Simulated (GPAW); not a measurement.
# CrTe2 (P-3m1) in GPAW: single point with LDA+U

Aim: the single point of CrTe2 with LDA+U.

Everything below comes from runs of GPAW 26.7.0. Logs are shortened: lines on timing, memory, paths and dates and some standing lists are left out, and cuts for length are marked. The log counts tension as positive stress, the text compression.

### 1 The cell of the first run

The structure is trigonal, space group P-3m1 (No. 164). The conventional cell has a = 3.878 Å, b = 3.878 Å, c = 6.255 Å, α = 90.00°, β = 90.00°, γ = 120.00°. Cr (site symmetry -3m) has 6 Te at 2.74 Å as nearest neighbours. Te (site symmetry 3m) is surrounded by 3 Cr at 2.74 Å.

The cell was built by a generator and isn't the measured one.

### 2 Single point, LDA+U, collinear spin, antiferromagnetic start (the cell as VASP's run set it)

Input file run.py:

```python
from ase.dft.bandgap import bandgap
from ase.io import read, write
from ase.units import GPa
from gpaw import GPAW, PW

atoms = read('CrTe2.xyz')
atoms.set_initial_magnetic_moments([3.0, -3.0, 0.0, 0.0, 0.0, 0.0])

calc = GPAW(mode=PW(600),
            xc='LDA',
            kpts={'size': (5, 3, 3), 'gamma': True},
            occupations={'name': 'methfessel-paxton', 'order': 0, 'width': 0.05},
            setups={'Cr': ':d,8.0'},
            nbands=36,
            convergence={'density': 1e-05, 'energy': 1e-05},
            maxiter=150,
            txt='gpaw.txt')
atoms.calc = calc
energy = atoms.get_potential_energy()
forces = atoms.get_forces()
stress = atoms.get_stress()
calc.write('gs.gpw')
write('result.traj', atoms)
print(f'Energy: {energy:.6f} eV')
print('Forces (eV/A):')
print(forces.round(4))
print('Stress (GPa):', (stress / GPa).round(3))
print('Moments:', calc.get_magnetic_moments().round(3))
print('Fermi level:', round(calc.get_fermi_level(), 4), 'eV')
print(f'Gap: {bandgap(calc)[0]:.4f} eV, direct: {bandgap(calc, direct=True)[0]:.4f} eV')
```

Input file CrTe2.xyz:

```xyz
6
Lattice="1.9387870404 3.3580776590 0.0000000000 -5.8163611211 3.3580776590 0.0000000000 0.0000000000 0.0000000000 6.2553317700" Properties=species:S:1:pos:R:3 pbc="T T T"
Cr     0.0000000000      0.0000000000      0.0000000000
Cr    -1.9387870404      3.3580776590      0.0000000000
Te    -0.0000000002      2.2387184394      1.5763436060
Te    -3.8775740809      2.2387184394      1.5763436060
Te    -3.8775740805      4.4774368786      4.6789881640
Te    -1.9387870402      1.1193592196      4.6789881640
```

Potentials or basis: the program's PAW data sets (release 1.2.1) made for this functional, pw.

Started as:

```console
> OMP_NUM_THREADS=1 python run.py
```

gpaw.txt:

```text
__  _  _
 | _ |_)|_||  |
 |__||  | ||/\| - 26.7.0

Input parameters:
  mode=PW(ecut=600.0),
  convergence={'density': 1e-05, 'energy': 1e-05},
  kpts=MonkhorstPack(size=(5, 3, 3), gamma=True),
  maxiter=150,
  nbands=36,
  occupations=Occupations(name='methfessel-paxton', order=0, width=0.05),
  setups={'Cr': ':d,8.0'},
  xc=XC(name='LDA')

Diagonalizing LCAO Hamiltonian
Converting LCAO to pw mode

          Te

            Te

        Te        Te
              Cr

                Cr

Atoms  # Å, Bohr magnetons
|   | symbol |         x |        y |        z |    initial magnetic moments |
|---|--------|-----------|----------|----------|-----------------------------|
| 0 |     Cr |  0.000000 | 0.000000 | 0.000000 | ( 0.0000,  0.0000,  3.0000) |
| 1 |     Cr | -1.938787 | 3.358078 | 0.000000 | ( 0.0000,  0.0000, -3.0000) |
| 2 |     Te | -0.000000 | 2.238718 | 1.576344 | ( 0.0000,  0.0000,  0.0000) |
| 3 |     Te | -3.877574 | 2.238718 | 1.576344 | ( 0.0000,  0.0000,  0.0000) |
| 4 |     Te | -3.877574 | 4.477437 | 4.678988 | ( 0.0000,  0.0000,  0.0000) |
| 5 |     Te | -1.938787 | 1.119359 | 4.678988 | ( 0.0000,  0.0000,  0.0000) |

Unit cell  # Å
| periodic |         x |        y |        z |  lengths |    angles |
|----------|-----------|----------|----------|----------|-----------|
|      yes |  1.938787 | 3.358078 | 0.000000 | 3.877574 | 90.000000 |
|      yes | -5.816361 | 3.358078 | 0.000000 | 6.716155 | 90.000000 |
|      yes |  0.000000 | 0.000000 | 6.255332 | 6.255332 | 90.000000 |

Number of symmetries: 4
Symmetry operations  # r_c * U_cc + t_c -> r_c
|   | kind |            matrix            |
|---|------|------------------------------|
| 0 |  E   |  1, 0, 0,  0, 1, 0,  0, 0, 1 |
| 1 |  C2  |  1, 0, 0,  0,-1, 0,  0, 0,-1 |
| 2 |  σ   | -1, 0, 0,  0, 1, 0,  0, 0, 1 |
| 3 |  i   | -1, 0, 0,  0,-1, 0,  0, 0,-1 |

BZ-sampling:
  Number of BZ points: 45
  Number of IBZ points: 15

  Monkhorst-Pack size: [5, 3, 3]
  Monkhorst-Pack shift: [0, 0, 0]

K-points  # in reciprocal-cell coordinates
|     |                                coordinates |     weight |
|-----|--------------------------------------------|------------|
|   0 | (  0.00000000,   0.00000000,   0.00000000) | 0.02222222 |
|   1 | (  0.00000000,   0.00000000,   0.33333333) | 0.04444444 |
|   2 | (  0.00000000,   0.33333333,  -0.33333333) | 0.04444444 |
|   3 | (  0.00000000,   0.33333333,   0.00000000) | 0.04444444 |
|   4 | (  0.00000000,   0.33333333,   0.33333333) | 0.04444444 |
|   5 | (  0.20000000,   0.00000000,   0.00000000) | 0.04444444 |
|   6 | (  0.20000000,   0.00000000,   0.33333333) | 0.08888889 |
|   7 | (  0.20000000,   0.33333333,  -0.33333333) | 0.08888889 |
|   8 | (  0.20000000,   0.33333333,   0.00000000) | 0.08888889 |
|   9 | (  0.20000000,   0.33333333,   0.33333333) | 0.08888889 |
| ... |                                            |            |
|  14 | (  0.40000000,   0.33333333,   0.33333333) | 0.08888889 |

Plane wave coefficients: 5457
Cutoff: 600.0 eV

Spin-components: 2 (collinear spins)
Bands:           36
Projectors:      32
Spin-degeneracy: 1
[... 103 lines left out ...]
maximum number of iterations: 150

SCF iterations
|iter     | |      energy | eigst |  dens |  magmom |
|---------|-|-------------|-------|-------|---------|
|iter:   1| |  -30.442959 | +0.49 |       |  +0.0000|
|iter:   2| |  -28.963822 | -1.40 | -0.55 |  -0.0000|
|iter:   3| |  -30.467716 | -1.59 | -0.62 |  -0.0000|
|iter:   4| |  -31.910576 | -1.57 | -0.98 |  -0.0009|
|iter:   5| |  -32.013502 | -2.22 | -1.46 |  +0.0009|
|iter:   6| |  -32.035267 | -2.89 | -2.08 |  -0.0016|
|iter:   7| |  -32.047454 | -3.36 | -2.08 |  +0.0001|
|iter:   8| |  -32.066997 | -3.12 | -2.17 |  -0.0003|
|iter:   9| |  -32.080777 | -2.56 | -2.20 |  +0.0004|
|iter:  10| |  -32.081268 | -3.50 | -2.42 |  -0.0016|
|iter:  11| |  -32.081239 | -3.40 | -2.64 |  -0.0005|
|iter:  12| |  -32.081557c| -4.60 | -3.20 |  -0.0003|
|iter:  13| |  -32.082495 | -4.69 | -3.36 |  +0.0002|
|iter:  14| |  -32.083872 | -4.53 | -3.08 |  +0.0003|
|iter:  15| |  -32.086510 | -4.07 | -2.93 |  +0.0002|
|iter:  16| |  -32.101496 | -3.66 | -2.85 |  -0.0000|
|iter:  17| |  -32.087746 | -3.81 | -2.51 |  -0.0001|
|iter:  18| |  -32.083863 | -4.03 | -2.86 |  -0.0001|
|iter:  19| |  -32.081396 | -4.20 | -3.02 |  -0.0000|
|iter:  20| |  -32.081021 | -4.81 | -3.32 |  +0.0000|
|iter:  21| |  -32.081495 | -5.11 | -3.25 |  +0.0000|
|iter:  22| |  -32.080990 | -4.95 | -3.10 |  +0.0000|
|iter:  23| |  -32.080941 | -5.71 | -3.38 |  +0.0000|
|iter:  24| |  -32.080919c| -5.61 | -3.50 |  +0.0000|
|iter:  25| |  -32.080924c| -6.12 | -3.96 |  -0.0000|
|iter:  26| |  -32.080917c| -6.62 | -4.39 |  -0.0000|
|iter:  27| |  -32.080916c| -7.29 | -4.93 |  -0.0000|
|iter:  28| |  -32.080915c| -7.59c| -4.94 |  -0.0000|
|iter:  29| |  -32.080915c| -7.59c| -5.17c|  -0.0000|

Converged in 29 steps
Energy contributions relative to reference atoms: (reference = -795603.351296)

Energy contributions:
  Kinetic:          81.292957
  Coulomb:         -76.999782
  Zero:              0.469362
  External:          0.000000
  Xc:              -36.841037
  Entropy:          -0.004830
  Spinorbit:         0.000000
  ----------------------------
  Free energy:     -32.083330
  Extrapolated:    -32.080915

dipole moment: (9.169986, -15.882882, -29.585888)  # |e|*Ang

Total magnetic moment: (0.000000, 0.000000, -0.000000)

Local magnetic moments
|        x |        y |         z |
|----------|----------|-----------|
| 0.000000 | 0.000000 |  3.740890 |  # Cr   0
| 0.000000 | 0.000000 | -3.740892 |  # Cr   1
| 0.000000 | 0.000000 | -0.061091 |  # Te   2
| 0.000000 | 0.000000 |  0.061092 |  # Te   3
| 0.000000 | 0.000000 | -0.061091 |  # Te   4
| 0.000000 | 0.000000 |  0.061092 |  # Te   5

Fermi level: 5.321
Eigenvalues  # (at kpt = [0.000, 0.000, 0.000])
| band index |      eig [eV] | occ [0-1] |      eig [eV] | occ [0-1] |
|------------|---------------|-----------|---------------|-----------|
|          0 |        -6.711 |     1.000 |        -6.711 |     1.000 |
|        ... |               |           |               |           |
|          7 |         1.086 |     1.000 |         1.086 |     1.000 |
|          8 |         1.553 |     1.000 |         1.553 |     1.000 |
|          9 |         2.227 |     1.000 |         2.227 |     1.000 |
|         10 |         2.602 |     1.000 |         2.602 |     1.000 |
|         11 |         3.062 |     1.000 |         3.062 |     1.000 |
|         12 |         3.065 |     1.000 |         3.065 |     1.000 |
[... 8 lines left out ...]
|         21 |         8.995 |     0.000 |         8.995 |     0.000 |
|         22 |        10.394 |     0.000 |        10.394 |     0.000 |
|        ... |               |           |               |           |
|         35 |        16.022 |     0.000 |        15.792 |     0.000 |

No gap
No difference between direct/indirect transitions

Forces  # eV/Ang
|        x |        y |        z |
|----------|----------|----------|
|  0.00000 |  0.00000 |  0.00000 |  # Cr   0
|  0.00000 |  0.00000 |  0.00000 |  # Cr   1
| -0.06182 |  0.03569 |  0.59892 |  # Te   2
| -0.06184 |  0.03570 |  0.59891 |  # Te   3
|  0.06182 | -0.03569 | -0.59892 |  # Te   4
|  0.06184 | -0.03570 | -0.59891 |  # Te   5

Stress tensor  # eV/Ang^3
|         x |         y |         z |
|-----------|-----------|-----------|
| -0.010432 |  0.003072 | -0.000734 |
|  0.003072 | -0.006885 |  0.000424 |
| -0.000734 |  0.000424 |  0.004726 |

# Writing to gs.gpw (mode='')
```

stdout:

```text
Energy: -32.080915 eV
Forces (eV/A):
[[ 0.      0.      0.    ]
 [ 0.      0.      0.    ]
 [-0.0618  0.0357  0.5989]
 [-0.0618  0.0357  0.5989]
 [ 0.0618 -0.0357 -0.5989]
 [ 0.0618 -0.0357 -0.5989]]
Stress (GPa): [-1.671 -1.103  0.757  0.068 -0.118  0.492]
Moments: [ 3.741 -3.741 -0.061  0.061 -0.061  0.061]
Fermi level: 5.3212 eV
Gap: 0.0000 eV, direct: 0.0000 eV
```

Run time: 4.4 min. Hardware: 1 thread of Arm Neoverse V2, shared host; peak memory 0.33 GiB.

What came out:

| Property | Result |
| --- | --- |
| Free energy | -32.0833 eV |
| Pressure | 0.7 GPa |
| Largest force | 0.603 eV/Å |
| Band gap on the k mesh | none (metal or under the smearing width) |
| Net moment | 0.00 μB per cell |
| Site moments | Cr +3.74, -3.74; Te -0.06, +0.06 μB |

Forces on the atoms (eV/Å):
```
Cr   0.000  0.000  0.000
Cr   0.000  0.000  0.000
Te  -0.062  0.036  0.599
Te  -0.062  0.036  0.599
Te   0.062 -0.036 -0.599
Te   0.062 -0.036 -0.599
```

Caveat: the U is typed as a test and isn't derived for this compound. The state reached can hang on the start; a lower one may exist.
